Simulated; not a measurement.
## Si2Ge: vibrational free energy, entropy and heat capacity

Theory: DFT PBE, scalar-relativistic, plane waves, PAW. Cutoff 420 eV, 12×12×4 k-points (Γ-centred), fixed occupations. No spin polarisation. Phonons by linear response, acoustic sum rule imposed.

Equilibrium structure at this level:
```xyz
6
Lattice="3.9280 0.0000 0.0000 -1.9640 3.4017 0.0000 0.0000 0.0000 9.6193" Properties=species:S:1:pos:R:3 pbc="T T T"
Si    0.0000    0.0000    3.6308
Si    0.0000    2.2678    0.3796
Si    0.0000    0.0000    5.9886
Si    1.9640    1.1339    9.2397
Ge    1.9640    1.1339    6.8107
Ge    0.0000    2.2678    2.8086
```

It was reached by relaxing an invented guess, and it needn't be the stable form of this composition. The q mesh is coarse, so values between its points are rough.

Force constants from linear response on a 2×2×1 q mesh, interpolated to a fine mesh.

Task: How much zero-point energy does an atom carry?

Result: 51.2 meV.

Task: How large are the vibrational entropy and heat capacity at 300 K?

Result: S = 2.93 k_B and C_V = 2.54 k_B per atom, 85 % of the Dulong–Petit value.

Task: Tabulate them against temperature.

Result:
```
T (K)  F_vib (meV/atom)  S (k_B/atom)  C_V (k_B/atom)
  100              48.6          0.82            1.19
  200              36.4          1.98            2.13
  300              15.1          2.93            2.54
  400             -13.5          3.69            2.72
  500             -48.0          4.30            2.82
  600             -87.4          4.82            2.87
  700            -130.9          5.27            2.90
  800            -178.0          5.66            2.93
  900            -228.3          6.00            2.94
 1000            -281.4          6.31            2.95
```

The PBE phonon run behind this took 15 min on one thread of Intel Xeon 6975P-C (Granite Rapids), with a peak memory of 2.3 GiB. Command: `dft run input.yaml --threads 1 --pin off --max-ram 2560MiB --backend cpu --events-out ev --progress --plain --runs-dir out`. The host was shared, so the time is rough. The program was a development build.
